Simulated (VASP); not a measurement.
## Input and output of a VASP PBE single-point calculation on InGaP2 (distorted ordered alloy on zincblende lattice)

INCAR

```
NSW = 0
GGA = PE
LCHARG = .TRUE.
LREAL = .FALSE.
ENCUT = 520
LWAVE = .FALSE.
IBRION = -1
ISIF = 2
NELM = 120
LELF = .TRUE.
LASPH = .TRUE.
EDIFF = 1E-7
SIGMA = 0.02
NBANDS = 26
PREC = Accurate
ISMEAR = -1
```

KPOINTS

```
KPOINTS created by Atomic Simulation Environment
0
Gamma
6 6 6
0 0 0
```

POSCAR

```
Ga In P
 1.0000000000000000
     2.0625000000000000    1.1188000000000000    6.7332000000000001
    -2.0306000000000002    1.1207000000000000    6.7230999999999996
     0.0176000000000000   -2.2888999999999999    6.7369000000000003
 Ga  In  P
   1   1   2
Cartesian
 -1.9892669500000002 -1.1334526699999998 13.4640079700000008
  0.0445971900000000  0.1072367300000000 10.0370777699999998
  0.0421837899999999  0.0838831099999999  7.4605111699999993
 -0.0041147700000002 -0.0194971000000000 17.7785871799999988
```

VASP ran with the recommended PBE PAW datasets (36 valence electrons in the cell).

Command

```
mpirun -np 1 vasp_std
```

OSZICAR

```
N       E                     dE             d eps       ncg     rms          rms(c)
DAV:   1     0.268030369260E+03    0.26803E+03   -0.17176E+04  5936   0.179E+03
DAV:   2     0.132326010389E+02   -0.25480E+03   -0.24594E+03  6108   0.408E+02
DAV:   3    -0.167730990481E+02   -0.30006E+02   -0.29617E+02  7336   0.134E+02
DAV:   4    -0.178945833682E+02   -0.11215E+01   -0.11177E+01  7154   0.265E+01
DAV:   5    -0.179354013631E+02   -0.40818E-01   -0.40795E-01  8702   0.486E+00    0.723E+00
DAV:   6    -0.172587602191E+02    0.67664E+00   -0.11958E+00  8170   0.146E+01    0.423E+00
DAV:   7    -0.172181912183E+02    0.40569E-01   -0.56121E-01  8996   0.401E+00    0.159E+00
DAV:   8    -0.172161556463E+02    0.20356E-02   -0.69286E-02  7870   0.284E+00    0.665E-01
DAV:   9    -0.172166758230E+02   -0.52018E-03   -0.74189E-03  8024   0.114E+00    0.197E-01
DAV:  10    -0.172169903499E+02   -0.31453E-03   -0.90004E-04  7224   0.198E-01    0.143E-01
DAV:  11    -0.172172169649E+02   -0.22661E-03   -0.38156E-04  7282   0.114E-01    0.539E-02
DAV:  12    -0.172172123274E+02    0.46375E-05   -0.30454E-05  7548   0.476E-02    0.274E-02
DAV:  13    -0.172172153446E+02   -0.30172E-05   -0.71419E-06  6536   0.135E-02    0.146E-02
DAV:  14    -0.172172164699E+02   -0.11253E-05   -0.11662E-06  5994   0.567E-03    0.825E-03
DAV:  15    -0.172172166399E+02   -0.17000E-06   -0.35905E-07  5922   0.399E-03    0.986E-04
DAV:  16    -0.172172166317E+02    0.81782E-08   -0.33710E-08  3714   0.145E-03
   1 F= -.17217217E+02 E0= -.17217215E+02  d E =-.397988E-05
```

From OUTCAR

```
k-points           NKPTS =    112   k-points in BZ     NKDIM =    112   number of bands    NBANDS=     26

   NELECT =      36.0000    total number of electrons

   dimension x,y,z NGX =    54 NGY =   54 NGZ =   54
   dimension x,y,z NGXF=   108 NGYF=  108 NGZF=  108

  energy-cutoff  :      520.00
  volume of cell :       93.91
      direct lattice vectors                 reciprocal lattice vectors
     2.062500000  1.118800000  6.733200000     0.244260198  0.146930383  0.049282307
    -2.030600000  1.120700000  6.723100000    -0.244370066  0.146696928  0.050479525
     0.017600000 -2.288900000  6.736900000    -0.000256553 -0.293246118  0.048804862

 k-points in reciprocal lattice and weights: KPOINTS created by Atomic Simulation Env
   0.00000000  0.00000000  0.00000000       0.005
   0.16666667  0.00000000 -0.00000000       0.009
   0.33333333  0.00000000 -0.00000000       0.009
   0.50000000 -0.00000000 -0.00000000       0.005
  -0.00000000  0.16666667  0.00000000       0.009
   0.16666667  0.16666667 -0.00000000       0.009
   0.33333333  0.16666667 -0.00000000       0.009
   0.50000000  0.16666667 -0.00000000       0.009
   ...

 E-fermi :   5.0817

 k-point     1 :       0.0000    0.0000    0.0000
  band No.  band energies     occupation
      1     -10.0791      2.00000
      2     -10.0370      2.00000
      3     -10.0288      2.00000
      4      -9.9737      2.00000
      5      -9.9631      2.00000
      6      -9.5285      2.00000
      7      -9.4518      2.00000
      8      -9.4155      2.00000
      9      -9.2952      2.00000
     10      -9.2933      2.00000
     11      -7.1481      2.00000
     12      -5.4054      2.00000
     13      -1.4311      2.00000
     14       3.3780      2.00000
     15       3.6865      2.00000
     16       4.4363      2.00000
     17       4.7349      2.00000
     18       4.9491      1.99737
     19       5.2132      0.00279
     20       6.4338      0.00000
     21       8.3827      0.00000
     22       8.5315      0.00000
     23       8.6916      0.00000
     24       9.3040      0.00000
     25      10.1650      0.00000
     26      12.1958      0.00000

 k-point     2 :       0.1667    0.0000   -0.0000
  band No.  band energies     occupation
      1     -10.0797      2.00000
      2     -10.0403      2.00000
      3     -10.0226      2.00000
      4      -9.9739      2.00000
      5      -9.9650      2.00000
      6      -9.5415      2.00000
      7      -9.4393      2.00000
      8      -9.4119      2.00000
      9      -9.3056      2.00000
     10      -9.2896      2.00000
     11      -6.8620      2.00000
     12      -5.2149      2.00000
     13      -1.2631      2.00000
     14       1.8453      2.00000
     15       3.0506      2.00000
     16       3.3315      2.00000
     17       4.1081      2.00000
     18       4.2839      2.00000
     19       6.6340      0.00000
     20       7.4272      0.00000
     21       8.2470      0.00000
     22       8.9276      0.00000
     23       9.3570      0.00000
     24       9.5792      0.00000
     25      10.7088      0.00000
     26      11.9943      0.00000

 k-point     3 :       0.3333    0.0000   -0.0000
  band No.  band energies     occupation
      1     -10.0890      2.00000
      2     -10.0402      2.00000
      3     -10.0105      2.00000
      4      -9.9756      2.00000
      5      -9.9654      2.00000
      6      -9.5814      2.00000
      7      -9.4193      2.00000
      8      -9.3920      2.00000
      9      -9.3217      2.00000
     10      -9.2760      2.00000
     11      -6.0841      2.00000
     12      -4.8444      2.00000
     13      -1.2527      2.00000
     14       0.4946      2.00000
     15       1.2441      2.00000
     16       2.8261      2.00000
     17       3.0023      2.00000
     18       3.6118      2.00000
     19       6.9500      0.00000
     20       7.7445      0.00000
     21       8.1902      0.00000
     22       9.7977      0.00000
     23      10.0468      0.00000
     24      10.6153      0.00000
     25      11.6819      0.00000
     26      11.9403      0.00000

 k-point     4 :       0.5000   -0.0000   -0.0000
  band No.  band energies     occupation
      1     -10.0961      2.00000
      2     -10.0380      2.00000
      3     -10.0054      2.00000
      4      -9.9770      2.00000
      5      -9.9636      2.00000
      6      -9.6035      2.00000
      7      -9.4125      2.00000
      8      -9.3820      2.00000
      9      -9.3260      2.00000
     10      -9.2658      2.00000
     11      -5.2782      2.00000
     12      -4.9639      2.00000
     13      -1.4995      2.00000
     14      -0.2944      2.00000
     15       1.6313      2.00000
     16       1.8020      2.00000
     17       2.6281      2.00000
     18       3.3366      2.00000
     19       6.8071      0.00000
     20       7.6793      0.00000
     21       8.6735      0.00000
     22       9.2225      0.00000
     23      10.2745      0.00000
     24      11.1645      0.00000
     25      11.3017      0.00000
     26      11.5858      0.00000

 k-point     5 :      -0.0000    0.1667    0.0000
  band No.  band energies     occupation
      1     -10.0796      2.00000
      2     -10.0381      2.00000
      3     -10.0248      2.00000
      4      -9.9751      2.00000
      5      -9.9640      2.00000
      6      -9.5422      2.00000
      7      -9.4377      2.00000
      8      -9.4099      2.00000
      9      -9.3053      2.00000
     10      -9.2905      2.00000
     11      -6.8614      2.00000
     12      -5.2092      2.00000
     13      -1.2672      2.00000
     14       1.8462      2.00000
     15       2.8902      2.00000
     16       3.3516      2.00000
     17       4.0709      2.00000
     18       4.4415      2.00000
     19       6.6603      0.00000
     20       7.4239      0.00000
     21       8.2297      0.00000
     22       8.9308      0.00000
     23       9.4702      0.00000
     24       9.6309      0.00000
     25      10.5817      0.00000
     26      11.9154      0.00000

 k-point     6 :       0.1667    0.1667   -0.0000
  band No.  band energies     occupation
      1     -10.0788      2.00000
      2     -10.0361      2.00000
      3     -10.0292      2.00000
      4      -9.9769      2.00000
      5      -9.9621      2.00000
      6      -9.5506      2.00000
      7      -9.4420      2.00000
      8      -9.3923      2.00000
      9      -9.3035      2.00000
     10      -9.2952      2.00000
     11      -6.8193      2.00000
     12      -5.2466      2.00000
     13      -1.1297      2.00000
     14       2.1050      2.00000
     15       2.7355      2.00000
     16       2.9525      2.00000
     17       4.1851      2.00000
     18       4.4960      2.00000
     19       6.1796      0.00000
     20       7.2607      0.00000
     21       8.8859      0.00000
     22       9.0212      0.00000
     23       9.1116      0.00000
     24       9.8515      0.00000
     25      10.3555      0.00000
     26      11.6314      0.00000

 k-point     7 :       0.3333    0.1667   -0.0000
  band No.  band energies     occupation
      1     -10.0838      2.00000
      2     -10.0417      2.00000
      3     -10.0175      2.00000
      4      -9.9790      2.00000
      5      -9.9621      2.00000
      6      -9.5794      2.00000
      7      -9.4252      2.00000
      8      -9.3763      2.00000
      9      -9.3150      2.00000
     10      -9.2882      2.00000
     11      -6.2510      2.00000
     12      -4.9581      2.00000
     13      -0.9812      2.00000
     14       0.8285      2.00000
     15       1.5851      2.00000
     16       2.4085      2.00000
     17       3.1746      2.00000
     18       3.7982      2.00000
     19       7.1000      0.00000
     20       8.0459      0.00000
     21       8.5277      0.00000
     22       9.1592      0.00000
     23       9.8822      0.00000
     24      10.0284      0.00000
     25      10.3784      0.00000
     26      12.2732      0.00000

 k-point     8 :       0.5000    0.1667   -0.0000
  band No.  band energies     occupation
      1     -10.0912      2.00000
      2     -10.0407      2.00000
      3     -10.0098      2.00000
      4      -9.9783      2.00000
      5      -9.9637      2.00000
      6      -9.5990      2.00000
      7      -9.4115      2.00000
      8      -9.3755      2.00000
      9      -9.3205      2.00000
     10      -9.2781      2.00000
     11      -5.3699      2.00000
     12      -4.7855      2.00000
     13      -1.4030      2.00000
     14      -0.1796      2.00000
     15       1.3709      2.00000
     16       1.8008      2.00000
     17       2.4218      2.00000
     18       2.9109      2.00000
     19       7.8499      0.00000
     20       8.3394      0.00000
     21       8.5345      0.00000
     22       9.1295      0.00000
     23       9.8102      0.00000
     24      10.3317      0.00000
     25      11.4237      0.00000
     26      12.4703      0.00000

 ...

  Total       -0.9301258      2.9962508     -0.6980295     -0.3287144      1.2135395      0.0288123
  in kB      -15.8686169     51.1181976    -11.9088859     -5.6081052     20.7038580      0.4915585
  external PRESSURE =       7.7802316 kB  Pullay stress =       0.0000000 kB

 POSITION                                       TOTAL-FORCE (eV/Angst)
 -----------------------------------------------------------------------------------
     -1.98927     -1.13345     13.46401        -0.014668      0.307004     -0.389137
      0.04460      0.10724     10.03708        -0.332639     -1.360575      0.007337
      0.04218      0.08388      7.46051        -0.048950     -0.344965      0.109939
     -0.00411     -0.01950     17.77859         0.396258      1.398536      0.271861
 -----------------------------------------------------------------------------------
    total drift:                                0.000052     -0.000035     -0.000066

  FREE ENERGIE OF THE ION-ELECTRON SYSTEM (eV)
  ---------------------------------------------------
  free  energy   TOTEN  =       -17.2172166317 eV

  energy  without entropy=      -17.2172126518  energy(sigma->0) =      -17.21721464
```

The gap between bands v and c on the k mesh is 0.26 eV. The least direct gap on the k mesh is 0.26 eV. The pressure is 0.8 GPa and the largest force is 1.48 eV/Å.

Band v is the last that the valence electrons fill when counted band by band, and c is the next.

The run took about 6.7 min on one core of a shared host (Intel Xeon 6975P-C) and held 0.59 GiB at most.
